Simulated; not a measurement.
All numbers below come from DFT PBE, scalar-relativistic, plane waves, PAW. Settings: cutoff 420 eV, Γ-centred meshes spaced at most about 0.3 Å⁻¹, and about 0.25 Å⁻¹ or finer for metals (2π included), Gaussian smearing. No spin polarisation in the final relaxations.

These are static total energies at zero pressure. All come from trial cells, and lower structures may exist.

Question: These unrelaxed guesses for BTe are each relaxed within their symmetry. Order them by the energy at which they end, lowest first.
1.

Space group Fm-3m (No. 225). a = 5.154 Å, b = 5.154 Å, c = 5.154 Å, α = 90.00°, β = 90.00°, γ = 90.00°
| atom | site | symmetry | x | y | z |
| --- | --- | --- | --- | --- | --- |
| B | 4a | m-3m | 0.0000 | 0.0000 | 0.0000 |
| Te | 4b | m-3m | 0.5000 | 0.0000 | 0.0000 |

2.

Space group P6/mmm (No. 191). a = 4.987 Å, b = 4.987 Å, c = 4.768 Å, α = 90.00°, β = 90.00°, γ = 120.00°
| atom | site | symmetry | x | y | z |
| --- | --- | --- | --- | --- | --- |
| B | 3f | mmm | 0.5000 | 0.0000 | 0.0000 |
| Te | 2d | -6m2 | 0.3333 | 0.6667 | 0.5000 |
| Te | 1a | 6/mmm | 0.0000 | 0.0000 | 0.0000 |

Answer: 1 (ends in Fm-3m, rock salt type, 0 meV/atom), 2 (ends in P6/mmm, 264 meV/atom). Even the lowest end lies +1.05 eV/atom against the elements.

These runs have no spin–orbit coupling, which can matter for Te. In Fm-3m, P6/mmm an odd number of electrons in the primitive cell allows no gap without spin; a larger cell or a magnetic state could open one. A magnetic state wasn't ruled out in cells without spin, among them Fm-3m, P6/mmm. Cells relaxed within their symmetry can be saddle points. Some candidate types were left out of the draw beforehand, so a known form may be missing.

Of two of the runs behind this (PBE cell relaxation; inputs of 2 to 6 atoms), the shorter needed 17 s of wall time and the longer 35 s, on one thread of Intel Xeon Platinum 8488C (Sapphire Rapids). Launch command: `dft run input.yaml --threads 1 --pin off --max-ram 2048MiB --backend cpu --events-out ev --progress --plain --runs-dir out`. The hosts were shared with other jobs. The program was a development build.
